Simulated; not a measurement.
## LaTe: the change of energy above given cell and pressure with volume ratio

Results calculated with an electronic-structure code, not measured. Plane-wave density functional theory, PAW datasets, Gaussian smearing 0.05 eV: equation of state, the given cell scaled in volume with shape and atoms relaxed at each volume.

The cell before it is scaled or strained (space group Fm-3m, No. 225):
```
cell vectors (Å)
   0.0000     3.2437     3.2437
   3.2437     0.0000     3.2437
   3.2437     3.2437     0.0000
atoms (fractions of the cell vectors)
La  0.50000  0.50000  0.50000
Te  0.00000  0.00000  0.00000
```

Settings of every row: paw set soft_2; functional PBE; spin treatment none; moment partition spheres; spin axis none; wave cutoff 420 eV; k mesh 10x10x10; symmetry use detected.

Atom hubbard u: 0 on all atoms.

Limits: no spin-orbit coupling, which can matter with elements this heavy.

```csv
row,volume ratio,V (Å³/atom),energy above given cell (meV per atom),pressure (GPa)
1,0.945,32.25,?,?
2,0.96,32.762,10.04,2.454
3,0.98,33.445,2.41,1.159
4,1,34.127,0,0
5,1.02,34.81,2.26,-1.037
6,1.04,35.492,8.71,-1.965
7,1.07,36.516,25.26,-3.175
8,1.1,37.54,48.93,-4.197
```

Question: what energy above given cell and pressure should row 1 give?

Worked fit of energy above given cell. Take u = (V_r/V)^(2/3) − 1 with V_r = 34.81 Å³ an atom, which is twice the finite (Eulerian) strain; such expansions in the strain, on which the Birch-Murnaghan equation of state is built, carry the rest volume and the bulk modulus. The shown rows have u = 0.04125, 0.02703, 0.0133, 0, -0.01285, -0.03139, -0.04909. Least squares give energy above given cell = 2.268 − 339.4 × u + 12638.5 × u² + 3838 × u³ meV per atom; a parabola predicts inner rows, each left out in turn, worse (root mean square 0.098 against 0.0082 meV per atom). The rows lie off it by 0.00, 0.01, 0.00, -0.01, 0.00, 0.00, 0.00. Its lowest point lies at u = 0.0133, or V = 34.12 Å³ an atom, and the curvature there gives the bulk modulus with shape and atoms relaxed, B = (4/9)(1 + u)² E″(u)/V = 54.8 GPa. The withheld row has u = 0.05224, so the fit gives 2.268 − 339.4 × (0.05224) + 12638.5 × (0.05224)² + 3838 × (0.05224)³ = 19.58 meV per atom.

The calculation gave 19.56 meV per atom. The fit lies 0.02 meV per atom (0.041 % of the column's range) above it; its largest miss of a shown row is 0.01 meV per atom. This row lies beyond the range of the fit.

Worked fit of pressure. Take u = (V_r/V)^(2/3) − 1 with V_r = 34.81 Å³ an atom, which is twice the finite (Eulerian) strain; such expansions in the strain, on which the Birch-Murnaghan equation of state is built, carry the rest volume and the bulk modulus. The shown rows have u = 0.04125, 0.02703, 0.0133, 0, -0.01285, -0.03139, -0.04909. Least squares give pressure = −1.0376 + 75.012 × u + 226 × u² + 183 × u³ GPa; a parabola predicts inner rows, each left out in turn, worse (root mean square 0.0047 against 0.00069 GPa). The rows lie off it by 0.000, 0.000, 0.000, 0.001, 0.000, 0.000, 0.000. The pressure vanishes at u = 0.0133, or V = 34.13 Å³ an atom, and there the bulk modulus with shape and atoms relaxed is B = −V dP/dV = (2/3)(1 + u) dP/du = 54.8 GPa. The withheld row has u = 0.05224, so the fit gives −1.0376 + 75.012 × (0.05224) + 226 × (0.05224)² + 183 × (0.05224)³ = 3.524 GPa.

The calculation gave 3.524 GPa. The fit meets it to the printed digit. This row lies beyond the range of the fit.

Timing: 8 of the runs behind this (PBE single point; inputs of 2 atoms) took 3.3 to 20 s of wall time each (median 3.7 s), on 2 threads of Arm Neoverse N1. Launch command: `dft run input.yaml --threads 2 --pin off --max-ram 3072MiB --backend cpu --events-out ev --progress --plain --runs-dir out`. The hosts were shared, and the program was a development build.
